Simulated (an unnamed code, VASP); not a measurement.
**CuO in VASP and in the unnamed code**

Contents of INCAR:

```
PREC = Accurate
ENCUT = 520
EDIFF = 1E-7
ISMEAR = -1
SIGMA = 0.05
LREAL = F
LASPH = T
NELM = 100
ALGO = Normal
ISIF = 2
LWAVE = F
LCHARG = F
GGA = PE
NBANDS = 16
```

Contents of KPOINTS:

```
regular mesh
0
Gamma
  10 10 10
```

The input POSCAR:

```
CuO
1.0
    0.0000000000      2.3426654489      2.3426654489
    2.3426654489      0.0000000000      2.3426654489
    2.3426654489      2.3426654489      0.0000000000
Cu O
1 1
Direct
    0.0000000000      0.0000000000      0.0000000000
    0.2500000000      0.2500000000      0.2500000000
```

The input input.yaml:

```yaml
crystal:
  lattice:
    - [0.0, 2.3426654489, 2.3426654489]
    - [2.3426654489, 0.0, 2.3426654489]
    - [2.3426654489, 2.3426654489, 0.0]
  atoms:
    - { symbol: Cu, position: [0.0, 0.0, 0.0] }
    - { symbol: O, position: [0.25, 0.25, 0.25] }
hamiltonian:
  xc: pbe
  pseudopotentials: { kind: paw }
kpoints:
  mp_grid: { grid: [10, 10, 10] }
scf:
  occupations: { method: fermi_dirac, width: 0.05 }
output:
  forces: true
  stress: true
  eigenvalues: true
```

Change from the starting cell: volume scaled by 1.02.

Alike in both runs: task single point; functional PBE; k mesh 10 × 10 × 10; occupations fermi-dirac, width 0.05 eV; no spin polarisation.

```csv
,VASP,unnamed code
version,VASP 6.6.1,unnamed code
potentials or method,"VASP PAW PBE potentials, release 64 (Cu, O)",unnamed-code PAW
plane-wave cutoff (eV),520,420
valence electrons in the cell,17,25
```

```csv
,VASP,unnamed code,unnamed code less VASP
gap on the k mesh at the Fermi level (eV),none,none,-
pressure (GPa),-10.8,-11.3,-0.42
```

A gap of «none» marks a metal or a gap that the smearing closes. The two sets of potentials don't hold the same shells in valence.

Caveats: an odd number of electrons without spin polarisation forces a metal; a magnetic or distorted state may lie lower; the run has no spin polarisation; semilocal functionals often make such compounds metallic where correlation or magnetic order opens a gap, which also shifts bond lengths; the pressure holds a Pulay correction of +0.6 GPa for the finite cutoff (unnamed code).

How long it took:

|  | VASP | unnamed code |
| --- | --- | --- |
| wall time | not given | 2.5 s |
| run on | 1 core | 2 threads |
| processor | Intel Xeon 6975P-C (Granite Rapids) | AMD EPYC (Zen 3) |
| launch command | `mpirun -np 1 vasp_std > vasp.out` | `dft run input.yaml --threads 2 --pin off --max-ram 5632MiB --backend cpu --events-out ev --progress --plain --runs-dir out` |

Each time is that of a single run on a shared host, so it is rough. A time includes anything else that the run computed. The unnamed code was a development build.
